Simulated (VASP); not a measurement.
The system is NiSe2.

```
CELL_PARAMETERS angstrom
0.00000 2.94802 2.94802
2.94802 0.00000 2.94802
2.94802 2.94802 0.00000
ATOMIC_POSITIONS crystal
Ni 0.00000 0.00000 0.00000
Se 0.25000 0.25000 0.25000
Se 0.75000 0.75000 0.75000
```

The cell comes from a database or a generator and needn't be the stable form of this composition.

Base run:

* Program: VASP 6.6.1
* Functional: r2SCAN
* Potentials or basis: VASP PAW PBE potentials, release 64 (Ni, Se)
* Cutoff: 520 eV
* k mesh: 6 × 6 × 6
* Occupations: gaussian, width 0.05 eV
* Spin: collinear spin, ferromagnetic start
* Starting moments: [1.0, 0.0, 0.0] μB
* Hubbard terms: Ni d U = 3 eV

Its results: pressure 6.8 GPa; site moments Ni +0.83; Se +0.07 μB.

Question: The run is repeated on the same cell with these changes: fixed moment from none to 2 μB. What comes out?

Answer: Pressure 9.5 GPa; site moments Ni +1.16; Se +0.31 μB.

Caveats: the PAW data sets were made with another functional, which shifts forces and pressure a little; a cell with one magnetic atom can't hold antiferromagnetic order, which such compounds often take; the total moment is fixed, so each spin has its own Fermi level (some runs).

Of two timed runs behind this (r2SCAN+U single point; inputs of 3 atoms), the shorter took 1.9 min of wall time and the longer 2.2 min, on one MPI rank of Intel Xeon Platinum 8259CL (Skylake/Cascade Lake). Launch command: `mpirun -np 1 vasp_std > vasp.out`. The hosts were shared with other jobs.
